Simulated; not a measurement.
Below is a relaxed structure of Zr4GeIr2. The cell was found from a structure generator's guess, not taken from experiment.

Level of theory: DFT PBE, scalar-relativistic, plane waves, PAW. Cutoff 420 eV, Γ-centred mesh, Gaussian smearing, no spin polarisation.

```xyz
7
Lattice="3.7352 0.0000 0.0000 -1.8676 3.2348 0.0000 0.0000 0.0000 12.6127" Properties=species:S:1:pos:R:3 pbc="T T T"
Zr    1.8676    1.0783    4.6872
Zr    0.0000    2.1565    7.9255
Zr    0.0000    2.1565   11.2267
Zr    1.8676    1.0783    1.3860
Ge    0.0000    0.0000    6.3063
Ir    0.0000    0.0000    2.9023
Ir    0.0000    0.0000    9.7103
```

Formation energies are uncorrected and refer to the elements' standard structures at the same level.

(1) What space group does it have?

(2) What is its formation energy per atom?

(3) Is it a metal?

(4) From what recipe could a structure generator have reached it?

Results:

(1) P-3m1 (No. 164). Conventional cell: a = 3.735 Å, c = 12.613 Å. Zr on its first site is surrounded by 3 Ge at 2.70 Å, 3 Ir at 2.80 Å, 1 Zr at 3.30 Å and 9 Zr at 3.74–3.89 Å; Zr on its second site is surrounded by 3 Ir at 2.64 Å, 1 Zr at 3.30 Å, 3 Zr at 3.51 Å and 6 Zr at 3.74 Å; Ge has 6 Zr at 2.70 Å; Ir is surrounded by 3 Zr at 2.64 Å and 3 Zr at 2.80 Å.

(2) −0.42 eV/atom.

(3) Yes, bands cross the Fermi level on the 12×12×4 mesh.

(4) One such recipe: species swapped into a database cell of Ta2AgS4 (P-3m1, No. 164). Other recipes can lead to the same cell.

The last run used a 12×12×4 mesh (in the run's order of axes) for its 7-atom cell and Gaussian smearing of 0.10 eV. Spin–orbit coupling, which can matter for Ir, is left out. A later test with randomly moved atoms came back to the same energy, though modes that don't fit the test's cell weren't probed. Another cell of the same search, in Pm, lies 195 meV/atom lower, so this cell isn't the stable form at this level.

Wall time of the runs with 7 atoms in the input, where recorded: PBE single point, 52 s; PBE cell relaxation (3 runs), 2.2 to 6.4 min each. They ran on one thread of Intel Xeon at 2.7 GHz. Launch command: `dft run input.yaml --threads 1 --pin off --max-ram 2560MiB --backend cpu --events-out ev --progress --plain --runs-dir out`. This isn't a like-for-like benchmark. The hosts were shared, and the program was a development build.
